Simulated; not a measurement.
The calculation used an electronic-structure code, DFT PBE, scalar-relativistic, plane waves, PAW, and for the lanthanide a 4f-in-core norm-conserving potential. The cells use cutoffs of 690 to 770 eV and Γ-centred k meshes spaced at most about 0.3 Å⁻¹ (about 0.25 or finer for metals, 2π included). No spin polarisation in the final relaxations.

Each of these unrelaxed guesses is relaxed in cell and atoms within its symmetry. A guess keeps its type if space group and coordination stay and the shape of the cell changes little (axis ratios within about 15 %, angles within 6°); the volume may change.

1. TmHgCl

Space group Pmmm (No. 47). a = 4.147 Å, b = 4.190 Å, c = 4.278 Å, α = 90.00°, β = 90.00°, γ = 90.00°
| atom | site | symmetry | x | y | z |
| --- | --- | --- | --- | --- | --- |
| Tm | 1a | mmm | 0.0000 | 0.0000 | 0.0000 |
| Hg | 1h | mmm | 0.5000 | 0.5000 | 0.5000 |
| Cl | 1f | mmm | 0.5000 | 0.5000 | 0.0000 |

2. NaErBr4

Space group P4/mmm (No. 123). a = 5.231 Å, b = 5.231 Å, c = 7.432 Å, α = 90.00°, β = 90.00°, γ = 90.00°
| atom | site | symmetry | x | y | z |
| --- | --- | --- | --- | --- | --- |
| Na | 1b | 4/mmm | 0.0000 | 0.0000 | 0.5000 |
| Er | 1c | 4/mmm | 0.5000 | 0.5000 | 0.0000 |
| Br | 4i | 2mm. | 0.0000 | 0.5000 | 0.2579 |

3. ErSbPb4

Space group P6/mmm (No. 191). a = 4.360 Å, b = 4.360 Å, c = 9.287 Å, α = 90.00°, β = 90.00°, γ = 120.00°
```json
{"atom": "Er", "site": "1b", "symmetry": "6/mmm", "x": "0.0000", "y": "0.0000", "z": "0.5000"}
{"atom": "Sb", "site": "1a", "symmetry": "6/mmm", "x": "0.0000", "y": "0.0000", "z": "0.0000"}
{"atom": "Pb", "site": "4h", "symmetry": "3m.", "x": "0.3333", "y": "0.6667", "z": "0.7431"}
```

Q: Which guesses survive the relaxation?

A: Guess 2 keeps its type.

| guess | kept | start group | end group | V start (Å³/atom) | V end | b/a and c/a, end over start | nearest neighbours start | nearest neighbours end |
| --- | --- | --- | --- | --- | --- | --- | --- | --- |
| 1 | no | Pmmm | P4/mmm | 24.8 | 28.5 | - | Cl 2, Hg 2, Tm 4 | Cl 4, Hg 2, Tm 4 |
| 2 | yes | P4/mmm | P4/mmm | 33.9 | 29.7 | 1.00, 1.04 | Br 5, Er 8, Na 8 | Br 5, Er 8, Na 8 |
| 3 | no | P6/mmm | P6/mmm | 25.5 | 30.1 | 1.00, 0.53 | Er 12, Pb 3, Sb 12 | Er 14, Pb 11, Sb 14 |

Neighbours count within 15 % of an atom's shortest distance; end groups are read at 0.02 Å (0.05 Å in metals).

Spin–orbit coupling, which can matter for Hg, Pb and Sb, is left out. Cells relaxed within their symmetry can be saddle points.

The lanthanide is trivalent by construction, without f bands, f moments or other valences.

Cost: 3 of the runs behind this (PBE cell relaxation; inputs of 3 to 6 atoms) took 3.2 to 15 min of wall time each, on one thread of Intel Xeon at 2.5 GHz (Skylake/Cascade Lake). Launch command: `dft run input.yaml --threads 1 --pin off --max-ram 2560MiB --backend cpu --events-out ev --progress --plain --runs-dir out`. The hosts were shared with other jobs. The program was a development build.
